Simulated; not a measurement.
Input

```yaml
crystal:
  lattice:
    - [3.8793238081, 0.0, 0.0]
    - [-1.939661904, 3.3595929673, 0.0]
    - [0.0, 0.0, 12.6698715572]
  atoms:
    - { symbol: Yb, position: [0.0, 0.0, 0.0] }
    - { symbol: Yb, position: [0.0, 0.0, 0.5] }
    - { symbol: Yb, position: [0.3333333333, 0.6666666667, 0.25] }
    - { symbol: Yb, position: [0.6666666667, 0.3333333333, 0.75] }
hamiltonian:
  xc: lda
  pseudopotentials:
    kind: paw
    paw:
      Yb: "pseudopotentials/Yb.paw"
basis:
  ecutwfc: 420
  fft_grid_basis: typed
kpoints:
  mp_grid: { grid: [9, 9, 3], shift: [0, 0, 0] }
magnetization:
  spin_polarized: false
scf:
  occupations: { method: fermi_dirac, width: 0.1 }
relax:
  max_steps: 60
  f_tol: 0.01
  cell: {}
```

Output

```
Warning: the record states the generating functional pbe (its physics header spells it `PBE`), which answers neither for hamiltonian.xc's functional nor for the lda family's — results may be inconsistent (PPs are generated against a specific XC)
Engine: dft, aarch64-unknown-linux-gnu
Pseudopotentials: kind: paw
Pseudopotential: Yb, paw, valence charge 24, recommended cutoff 420 eV (normal) 
Functional definition: SPW92
  exchange = slater_x
  correlation = pw_c
Crystal: 4 atoms, lattice volume = 165.126 Å³
Basis set: ecut = 420 eV, 3271 PW (Γ)
Bands: 58, of which v1, the nominal top of the filled ones, is band 48 counted from 1 (47 counted from 0)
Symmetry: 24 space group operations
Space group: P63/mmc (ITA 194), of the structure as read, at distance tolerance 5.5e-5 Å
k-points: 24 of 243
Non-local potential: Yb, projectors of the file, l = 0: 3, l = 1: 2, l = 2: 2, l = 3: 3
PAW form: soft (Blöchl's): semilocal exchange-correlation on the pseudo side does not see the compensation charge
PAW frozen core: Yb, regenerated for the run's functional, and the local potential with it (the file was generated under x = pbe(κ = 0.804, μ = 0.2195149727645171), c = pbe(β = 0.06672455060314922))
PAW one-centre angular grid: Yb, 590 points (default); XC on 64 Gauss nodes
Initial density: superposition of atomic densities (neutral atoms: chi_scale 0, normalization atom), corrected by the library's trained network
Initial wavefunctions: pseudopotential atomic-orbital guess
Functional: x = slater, c = lda
SCF iter   1: F=—  HF=-54242.081542 eV  |F-HF|=—  |Δ(HF+E_count)|=         —  Δρ=1.38e-2  dr2=2.65e-1  ethr=1.77e-3  ⟨swp⟩=6.7  Hψ=5163  notcnv=0
SCF iter   2: F=—  HF=-54242.045888 eV  |F-HF|=—  |Δ(HF+E_count)|=   3.57e-2  Δρ=3.77e-3  dr2=2.25e-2  ethr=2.76e-4  ⟨swp⟩=2.0  Hψ=2754  notcnv=0
SCF iter   3: F=—  HF=-54242.045103 eV  |F-HF|=—  |Δ(HF+E_count)|=   7.85e-4  Δρ=1.70e-3  dr2=6.48e-3  ethr=2.35e-5  ⟨swp⟩=1.2  Hψ=1463  notcnv=0
SCF iter   4: F=—  HF=-54242.044034 eV  |F-HF|=—  |Δ(HF+E_count)|=   1.07e-3  Δρ=3.90e-4  dr2=5.36e-4  ethr=6.75e-6  ⟨swp⟩=2.3  Hψ=2351  notcnv=0
SCF iter   5: F=—  HF=-54242.044112 eV  |F-HF|=—  |Δ(HF+E_count)|=   7.78e-5  Δρ=2.95e-4  dr2=1.25e-4  ethr=5.59e-7  ⟨swp⟩=2.6  Hψ=2586  notcnv=0
SCF iter   6: F=—  HF=-54242.044104 eV  |F-HF|=—  |Δ(HF+E_count)|=   7.50e-6  Δρ=9.82e-5  dr2=1.26e-5  ethr=1.30e-7  ⟨swp⟩=2.5  Hψ=2492  notcnv=0
SCF iter   7: F=—  HF=-54242.044093 eV  |F-HF|=—  |Δ(HF+E_count)|=   1.13e-5  Δρ=6.24e-5  dr2=5.34e-6  ethr=1.31e-8  ⟨swp⟩=2.2  Hψ=2521  notcnv=0
SCF iter   8: F=—  HF=-54242.044092 eV  |F-HF|=—  |Δ(HF+E_count)|=   5.29e-7  Δρ=1.07e-5  dr2=2.03e-7  ethr=5.56e-9  ⟨swp⟩=2.5  Hψ=2502  notcnv=0
SCF iter   9: F=-54242.044092 eV  HF=-54242.044092 eV  |F-HF|=3.46e-8  |Δ(HF+E_count)|=   2.84e-9  Δρ=7.77e-6  dr2=9.66e-8  ethr=1.04e-10  ⟨swp⟩=5.8  Hψ=6740  notcnv=0
...
iter 1 solved again at ethr=3.54e-8 eV; its pass at ethr=3.10e-3 eV (dr2=3.39e-5 eV) is discarded
SCF iter   1: F=—  HF=-54242.868511 eV  |F-HF|=—  |Δ(HF+E_count)|=         —  Δρ=5.99e-6  dr2=1.75e-8  ethr=3.54e-8  ⟨swp⟩=5.1  Hψ=10851  notcnv=0
SCF iter   2: F=—  HF=-54242.868506 eV  |F-HF|=—  |Δ(HF+E_count)|=   4.50e-6  Δρ=5.20e-6  dr2=2.65e-8  ethr=1.83e-11  ⟨swp⟩=3.4  Hψ=3465  notcnv=0
SCF iter   3: F=—  HF=-54242.868506 eV  |F-HF|=—  |Δ(HF+E_count)|=   1.25e-8  Δρ=1.20e-6  dr2=2.51e-9  ethr=1.83e-11  ⟨swp⟩=2.5  Hψ=2637  notcnv=0
SCF iter   4: F=—  HF=-54242.868506 eV  |F-HF|=—  |Δ(HF+E_count)|=   1.73e-9  Δρ=6.34e-7  dr2=5.34e-10  ethr=2.62e-12  ⟨swp⟩=2.0  Hψ=2482  notcnv=0
SCF iter   5: F=—  HF=-54242.868506 eV  |F-HF|=—  |Δ(HF+E_count)|=  5.82e-11  Δρ=2.50e-7  dr2=9.33e-11  ethr=1.00e-12  ⟨swp⟩=1.0  Hψ=1392  notcnv=0
SCF iter   6: F=-54242.868506 eV  HF=-54242.868506 eV  |F-HF|=0.00e0  |Δ(HF+E_count)|=    0.00e0  Δρ=5.08e-8  dr2=3.39e-12  ethr=1.00e-12  ⟨swp⟩=5.6  Hψ=6130  notcnv=0
SCF 8 converged in 6 iterations: F = -54242.868506 eV  dr2 = 3.39e-12
relax step   8: F+E_penalty+E_count = -54242.86850604 eV  Δ(F+E_penalty+E_count) = +1.428e-4 eV  max|allowed force component| = 4.279e-17 eV/Å  Δτ_max = 0.0000 Å  P = -0.002 GPa  Ω = 118.636 Å³  stress off target by 1.94e-3 GPa  SCF on the basis re-selected at this cell (its energy is not comparable with the rows above)  (6 SCF iters)
basis re-selected at this cell: Δ(F+E_penalty+E_count) = +1.428e-4 eV, ΔP = -0.001 GPa vs the last step (what re-selecting the basis moved, of the pressure what is left beyond the Pulay correction that the steps carried, after the strain that the cell walked since its last selection, with what the two solves' SCF thresholds leave and, on support functions, any second-order correction that the steps lacked; it is no measure of the basis error at this ecutwfc). This SCF's stress stands 1.94e-3 GPa from its target on what of the cell is left free (relax.cell.stress_tol is 5.00e-2 GPa) and its largest allowed force component is 4.28e-17 eV/Å (relax.f_tol is 1.00e-2 eV/Å): within both
SCF converged after 6 iterations
Free energy (F): -54242.868506 eV
Harris-Foulkes:  -54242.868506 eV  (|F-HF|=0.00e0)
Internal energy: -54242.544103 eV  (E = F + TS)
E sigma→0 (E₀):  -54242.706305 eV
Entropy (-TS):   -0.324403 eV (-81.101 meV/atom)
Fermi energy:    12.890391 eV
--- Per-component energies (eV) ---
  E_band       = 206.507894
  E_kinetic    = 1436.049617
  E_local      = -23520.026634  (includes V_loc(G=0)·N_el)
  E_nonlocal   = 2216.621604
  E_hartree    = 10216.022677
  E_xc         = -653.069433
  E_vxc        = -818.980301  (∫ρ·V_xc dr)
  E_paw        = -28468.834047  (= ΣΔE_a)
  E_vpaw       = 460.798171  (= ΣTr[D̂ρ^β])
  E_aug_tail   = 0.000008  (compensation charges beyond the density's cutoff)
  E_ewald      = -15478.042956
  E_core_change = 8.735061  (= ΣΔE_core)
  E_smearing   = -0.324403  (= −TS)
  E_closure    = -0.000000  (closes the sum)
  Σ components = -54242.868506   (vs F -54242.868506, Δ=0.00e0)
--- Forces (eV/Å), atoms counted from 1 ---
  atom   1  Yb     0.00000000     0.00000000     0.00000000
  atom   2  Yb     0.00000000     0.00000000    -0.00000000
  atom   3  Yb     0.00000000    -0.00000000     0.00000000
  atom   4  Yb    -0.00000000     0.00000000    -0.00000000
  max |Σ_I F_I| component: 4.63e-18 eV/Å
--- Stress (GPa, compression-positive) ---
       -0.001638      -0.000000       0.000000
       -0.000000      -0.001638       0.000000
        0.000000       0.000000      -0.001943
  P = ⅓ Tr σ = -0.0017 GPa (-0.017 kbar)
--- Relaxed structure (6 steps of the walk, 6 accepted, 2 SCFs on fresh bases) ---
  F+E_penalty+E_count = -54242.86850604 eV   max|allowed force component| = 4.279e-17 eV/Å   (the final SCF, on the basis selected at the relaxed cell)
  cell:  # Å, volume = 118.6362 Å³
    - [3.4756361448992084, -2.5863472919538846e-11, -1.5003447300130394e-17]
    - [-1.7378180724272054, 3.0099891958070586, 7.501723649968506e-18]
    - [-4.900125888216339e-17, -1.4825857013038227e-34, 11.340130850264906]
  atoms:
    - { symbol: Yb, position: [-5.054328415999946e-35, -5.971488346743256e-35, 2.0168854708360372e-35] }
    - { symbol: Yb, position: [0.0, -1.7436745972534638e-34, 0.5000000000000001] }
    - { symbol: Yb, position: [0.3333333333333333, 0.6666666666666667, 0.25000000000000006] }
    - { symbol: Yb, position: [0.6666666666666667, 0.3333333333333333, 0.7500000000000001] }
```

Timing: the run behind this (4 atoms in its input) took 37 s of wall time on 2 threads of Arm Neoverse V2. The host was shared, so the time is rough. The program was a development build.
